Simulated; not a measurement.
## Charge transition levels of Al started in the widest void in wurtzite AlN

Supercell of 97 atoms (a = 9.341 Å, b = 10.787 Å, c = 9.967 Å, α = 90.00°, β = 90.00°, γ = 90.00°), the single k point (¼, ¼, ¼) without its symmetry partners, the program with PAW and plane waves, without spin–orbit coupling. Each charge state was relaxed with PBEsol; other functionals are single points on PBEsol atoms; where several starts ran, each row takes the lowest. The valence top and gap of the host come from its small cell on a dense mesh, with the band extrema sought between the mesh points, lined up by the mean potential. Energies hold the monopole and alignment terms (assumed dielectric constant 8.5) and put the Fermi level at the host's valence top.

PBEsol (host gap 4.09 eV):

| charge | energy less that of q = +3 (eV) | moment (μB) | nearest atoms to the placed atom or the middle of the vacant sites (Å) |
| --- | --- | --- | --- |
| +3 | 0.000 | 0 (no spin) | N 1.91, N 1.91, N 1.92, N 2.25 |
| +2 | 2.829 | 1.0 | N 1.85, N 1.85, N 1.85, Al 2.40 |
| +1 | 5.386 | 0 (no spin) | N 1.85, N 1.97, N 1.97, Al 2.36 |
| 0* | 10.194 | 1.0 | N 1.88, N 1.89, N 1.89, Al 2.31 |
| −1 | 13.724 | 0 (no spin) | N 1.88, N 2.06, N 2.17, Al 2.23 |

(1) Where do the PBEsol transition levels lie? A level (q/q′) is [E(q′) − E(q)]/(q − q′).

HSE06 (host gap 5.54 eV):

| charge | energy less that of q = +3 (eV) | moment (μB) | nearest atoms to the placed atom or the middle of the vacant sites (Å) |
| --- | --- | --- | --- |
| +3 | 0.000 | 0 (no spin) | N 1.91, N 1.91, N 1.92, N 2.25 |
| +2 | 3.647 | 1.0 | N 1.85, N 1.85, N 1.85, Al 2.40 |
| +1 | 7.144 | 0 (no spin) | N 1.85, N 1.97, N 1.97, Al 2.36 |
| 0 | 12.958 | 1.0 | N 1.88, N 1.89, N 1.89, Al 2.31 |
| −1 | 17.446 | 0 (no spin) | N 1.88, N 2.06, N 2.17, Al 2.23 |

(2) Where do the HSE06 transition levels lie? A level (q/q′) is [E(q′) − E(q)]/(q − q′).

(3) By HSE06 the formation energies against the elements at the valence top are -2.31 eV (q = +3), 1.32 eV (q = +2), 4.83 eV (q = +1), 10.64 eV (q = 0), 15.13 eV (q = −1). Which of these states is stable with the Fermi level 4.16 eV above the valence top?

* the charge sits partly or wholly in a band of the host, so this cell can't place a level with this state, and a match or miss with it says little.

A level within a few tenths of an eV of an edge may be shallow, or near the edge only because that functional's gap is too small. A cell of this size at one k point can't place a shallow carrier.

Semilocal functionals tend to spread a hole or an electron that a hybrid traps, and a hybrid on PBEsol atoms lacks the distortion that traps it.

Each state relaxed from few starts and may have missed a lower structure; the structure can change with the charge, also beyond the atoms listed.

By PBEsol the host's top filled band at this k point lies 0.20 eV below the valence top and its lowest empty band 0.77 eV above the conduction edge. A charge in those bands shifts the levels by as much, and the point-charge term doesn't apply to it.

A level outside the gap means that one of its two charge states isn't stable for a Fermi level in the gap, in this cell.

Results:

(1) Among the charges computed, from the valence top: (+3/+1) at 2.69 eV; (+1/−1) at 4.17 eV, above the gap. The state +2 is never the lowest among those computed.

(2) Among the charges computed, from the valence top: (+3/+1) at 3.57 eV; (+1/−1) at 5.15 eV. The states +2, 0 are never the lowest among those computed.

(3) E(q) + q·E_F gives 10.17 eV (q = +3), 9.64 eV (q = +2), 8.99 eV (q = +1), 10.64 eV (q = 0), 10.97 eV (q = −1), so q = +1.

Interstitial Al acts as a deep double donor between +3 and +1, with both functionals placing this level somewhat above mid-gap. In the +3 state the added atom is formally a closed-shell Al³⁺ ion held by nitrogen. The next two electrons probably enter an orbital of Al 3s and 3p character shared with a neighbouring Al. The short Al–Al contacts of 2.40 Å in +2 and 2.36 Å in +1 suggest such a bond. Pairing the electrons there, together with lattice relaxation, outweighs their repulsion, so +2 disproportionates into +3 and +1. The margin is small, however, particularly in HSE06.

The negative HSE06 formation energy of +3 at the valence top means that this interstitial would readily compensate holes under Al-rich conditions; nitrogen-rich growth would make it costlier. Acceptor behaviour is less certain, since only HSE06 brings the (+1/−1) level into the gap, high up at 5.15 eV. The energies alone don't show whether the interstitial survives cooling, which also depends on its migration barrier and on capture by vacancies or acceptors.

Cost: 15 of the runs behind this took 0.7 s to 12 min of wall time each (median 2.5 min), on 7 to 8 threads of Arm Neoverse V2 (where recorded), plus one NVIDIA GB200 or GB300 GPU for 3 of the runs. For example: PBEsol single point (2 runs), 0.7 to 31 s each on 7 threads; PBEsol relaxation (4 runs, 97 atoms), 16 s to 3.2 min each on 7 to 8 threads, plus one NVIDIA GB200 GPU for one of the runs; HSE06 single point (8 runs), 11 s to 12 min each on 7 to 8 threads, plus one NVIDIA GB200 or GB300 GPU for 2 of the runs. The times give a sense of scale, and aren't a controlled comparison. Some machines were shared with other jobs. The program was a development build.
